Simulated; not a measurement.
Density of states of a InAu cell (elements on a bcc lattice, relaxed), per eV and atom, broadened by Gaussian smearing of width 0.1 eV and averaged over bins of 0.3 eV, from 8 eV under the Fermi level at most up to where the solved bands end.

Theory: DFT PBE, scalar-relativistic, plane waves, PAW.

Plane waves to 420 eV, a k mesh through Γ of 5×5×5 on the computed 16-atom cell and Gaussian smearing (0.10 eV); no spin polarisation.

```xyz
16
Lattice="7.2303 -0.2460 1.0018 -0.2716 7.2580 -1.1863 0.9216 -1.1470 7.3880" Properties=species:S:1:pos:R:3 pbc="T T T"
In    1.0063    5.7494    0.0856
In    2.2122    2.8277    0.6122
In    6.1657    1.0162    1.7197
In    0.9820    3.6063    3.8393
In    1.6734   -0.1674    5.1295
In    4.9571    3.4659    3.4706
In    4.8800    4.8630    0.0705
In    5.5077    0.8269    5.9200
Au    3.5421    0.3576    0.8885
Au    0.7932    2.1914    6.4215
Au    5.8900    6.1005    2.5046
Au    1.0852    1.1132    2.6093
Au    3.8831    0.8678    3.6409
Au    2.9642    5.1882    2.1123
Au    3.1070    5.0681    4.9716
Au    6.2026    5.3679    5.2571
```

```tsv
E − E_F (eV)	total	Au 5d	In 5p	In 5s	Au 6s
-7.90	0.183	0.008	0.047	0.071	0.054
-7.60	0.193	0.014	0.051	0.075	0.050
-7.30	0.297	0.035	0.077	0.114	0.067
-7.00	0.352	0.070	0.079	0.135	0.063
-6.70	0.517	0.166	0.085	0.195	0.065
-6.40	0.604	0.271	0.074	0.203	0.048
-6.10	0.676	0.378	0.070	0.183	0.039
-5.80	0.564	0.379	0.064	0.065	0.050
-5.50	1.152	0.907	0.109	0.053	0.073
-5.20	1.948	1.670	0.151	0.052	0.060
-4.90	2.009	1.755	0.163	0.040	0.035
-4.60	2.167	1.930	0.158	0.028	0.034
-4.30	2.144	1.940	0.121	0.031	0.036
-4.00	2.239	2.035	0.112	0.034	0.043
-3.70	1.809	1.619	0.095	0.037	0.046
-3.40	1.351	1.165	0.088	0.042	0.045
-3.10	0.723	0.546	0.080	0.049	0.040
-2.80	0.562	0.331	0.104	0.065	0.052
-2.50	0.465	0.212	0.115	0.073	0.054
-2.20	0.357	0.130	0.104	0.067	0.047
-1.90	0.411	0.123	0.134	0.085	0.056
-1.60	0.405	0.101	0.156	0.084	0.050
-1.30	0.376	0.077	0.162	0.075	0.045
-1.00	0.316	0.055	0.141	0.065	0.039
-0.70	0.376	0.056	0.182	0.075	0.043
-0.40	0.385	0.051	0.197	0.074	0.041
-0.10	0.343	0.042	0.179	0.064	0.036
0.20	0.374	0.041	0.201	0.065	0.041
0.50	0.373	0.038	0.203	0.067	0.038
0.80	0.406	0.038	0.214	0.074	0.049
1.10	0.400	0.035	0.207	0.075	0.050
```

The columns after the total are the largest Löwdin projections on the valence shells of the potentials, so they needn't add up, and the weight of a shell that a potential lacks goes to other orbitals. The cell has no gap on the mesh.

Spin-orbit coupling is left out, which matters for the bands of heavy elements.

Cost: 2 runs of about 13 core-minutes in all (earlier runs that led there not counted), on Intel Xeon 6975P-C (Granite Rapids) (shared hosts).